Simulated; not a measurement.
## YCrO3, a known structure type with other elements, at an estimated volume

```
CELL_PARAMETERS angstrom
3.89404 0.00000 0.00000
0.00000 3.89404 0.00000
0.00000 0.00000 3.89404
ATOMIC_POSITIONS crystal
Cr 0.00000 0.00000 0.00000
O 0.50000 0.00000 0.00000
O 0.00000 0.50000 0.00000
O 0.00000 0.00000 0.50000
Y 0.50000 0.50000 0.50000
```

Level: PBE, collinear spin; 420 eV; 6×6×6 Γ-centred mesh; gaussian occupations (width 0.0535 eV); the program, fixed geometry.

Magnetic state (reached from a saved solution, and it need not be the lowest): Cr1 up.

(1) Which orbitals make up the band edges?

(2) What is the band gap?

(3) Which element gives electrons and which takes them?

(4) Describe some of the short contacts.

Origin: a known structure type with other elements, at an estimated volume, so it need not be a known compound.

## Answers

(1) Within 0.7 eV of the edges, the states project mainly on Cr d (70 %) and O p (21 %) below the gap and on Cr d (62 %) and Y d (29 %) above it.

(2) The gap is 0.26 eV, indirect or between spins (the least direct gap found is 0.84 eV).

(3) Bader charges in e: Y +2.19, Cr +1.77, O -1.32. In the mean Y gives up most and O takes most.

(4) Cr–O at 1.95 Å: least valence density 0.64 e/Å³ and ELF 0.12 there. Y–O at 2.75 Å: least valence density 0.15 e/Å³ and ELF 0.07 there. Both are smooth PAW fields, read partly inside the augmentation spheres.

Timing: the run behind this (5 atoms in its input) took 43 s of wall time on one thread (processor not recorded). The program was a development build.
